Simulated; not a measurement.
## Be started midway between two neighbours in wurtzite AlN, 97 atoms, charge 0

All numbers come from an electronic-structure code (PAW, plane waves, no spin–orbit coupling) at the single k point (¼, ¼, ¼) without its symmetry partners. The atoms were relaxed with PBEsol in a fixed cell; other functionals are single points on those atoms unless said otherwise. The valence top and gap of the host come from its small cell on a dense mesh, with the band extrema sought between the mesh points, lined up by the mean potential, PBEsol gap 4.09 eV, HSE06 gap 5.54 eV.

Cell: a = 9.341 Å, b = 10.787 Å, c = 9.967 Å, α = 90.00°, β = 90.00°, γ = 90.00°.

Nearest atoms after relaxation, from the placed atom (for vacancies from the middle of the vacant sites): N at 1.42 Å, Al at 1.99 Å, Al at 2.30 Å, Al at 2.31 Å, Al at 2.33 Å, N at 2.80 Å, N at 2.85 Å, N at 2.86 Å.

Chemical potentials μ are those of reference phases of the elements at zero temperature by the same functional (the usual solids, diamond for C, grey Sn, and the molecules H2, N2, O2, F2, Cl2, Br2 and S8).

```
functional  E(defect) − E(host) − Σ nμ + q·E_VBM (eV)  monopole (eV)  alignment (eV)  formation energy at E_F = VBM (eV)  moment (μB)            wall time, shared host
    PBEsol                                       6.56           0.00            0.00                                6.56  0 (no spin)  34 s on NVIDIA H100 (relaxation)
```

Task: Estimate the formation energy and moment that HSE06 gives on these atoms.

Result: 6.86 eV at E_F = VBM, moment 0 (no spin).

HSE06 one-electron levels near the gap (the ten most localised at most), from the host's valence top:

| level (eV) | spin | filling | atoms sharing it | element of the atom with most weight |
| --- | --- | --- | --- | --- |
| -0.20 | both | 2.00 | 29.4 | spread |
| -0.16 | both | 2.00 | 48.6 | spread |
| 2.01 | both | 2.00 | 5.5 | Be |
| 5.72 | both | 0.00 | 9.8 | Be |
| 5.82 | both | 0.00 | 10.3 | Be |

All elements are taken at their own reference at once; growth conditions shift these energies, within the limits that competing phases set.

One k point and a cell of this size can leave errors of several tenths of an eV in such numbers.
